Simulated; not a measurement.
Level of theory: DFT PBE, scalar-relativistic, plane waves, PAW. Settings: cutoff 420 eV, Γ-centred meshes spaced at most about 0.3 Å⁻¹, and about 0.25 Å⁻¹ or finer for metals (2π included), Gaussian smearing. Spin is collinear.

Temperature and zero-point effects are left out.

Two forms of V3MoS8 were relaxed alike.

A. (parallel moments up to 0.8 μB)

```
CELL_PARAMETERS angstrom
3.18191 0.00000 0.00000
-1.59095 2.75561 0.00000
0.00000 0.00000 27.77809
ATOMIC_POSITIONS crystal
V 0.33333 0.66667 0.75337
V 0.33333 0.66667 0.24663
V 0.66667 0.33333 0.00000
Mo 0.66667 0.33333 0.50000
S 0.33333 0.66667 0.94644
S 0.33333 0.66667 0.44373
S 0.66667 0.33333 0.69979
S 0.66667 0.33333 0.19310
S 0.33333 0.66667 0.05356
S 0.33333 0.66667 0.55627
S 0.66667 0.33333 0.80690
S 0.66667 0.33333 0.30021
```

B. (opposed moments near 0.8 μB on the magnetic atoms, averaged by element; signs in the order of the file + − − 0 0 0 0 0 0 0 0 0)

```
CELL_PARAMETERS angstrom
3.18206 0.00000 0.00000
-1.59103 2.75575 0.00000
0.00000 0.00000 28.02185
ATOMIC_POSITIONS crystal
V 0.00000 0.00000 0.24599
V 0.00000 0.00000 0.99856
V 0.00000 0.00000 0.75562
Mo 0.00000 0.00000 0.49984
S 0.33333 0.66667 0.05169
S 0.33333 0.66667 0.55562
S 0.66667 0.33333 0.19290
S 0.66667 0.33333 0.70248
S 0.66667 0.33333 0.29909
S 0.66667 0.33333 0.80866
S 0.33333 0.66667 0.94550
S 0.33333 0.66667 0.44406
```

**Question.** Which is lower in energy, and by how much?

**Answer.** They are level within the accuracy (under 1 meV/atom apart). A has V and Mo ordered on 2H molybdenite sites, space group P-6m2 (No. 187), 20.3 Å³/atom and no gap on its mesh; B has space group P3m1 (No. 156), 20.5 Å³/atom and no gap. Counting S atoms around Mo and V (those within 1.25 times the shortest such distance or 1.15 times the sum of covalent radii), A and B both have V 6, Mo 6. Their magnetic states differ too, which can make part of the margin. Both come from invented guesses. Shaken at random and relaxed again, A came back. Shaken at random and relaxed again, B came back. Checks on A: no imaginary mode at Γ (other wave vectors untested).

The k mesh leaves some 4 meV/atom of noise in the energy of each metallic cell. Weakly bound directions are ill-defined at this level, which has no dispersion term (P-6m2, P3m1), and this can change margins and order among such cells. No Hubbard U is applied to the 3d shell of V. The magnetic state reached may not be the lowest. Some types were kept out of the candidates beforehand, so the set may lack a known form.
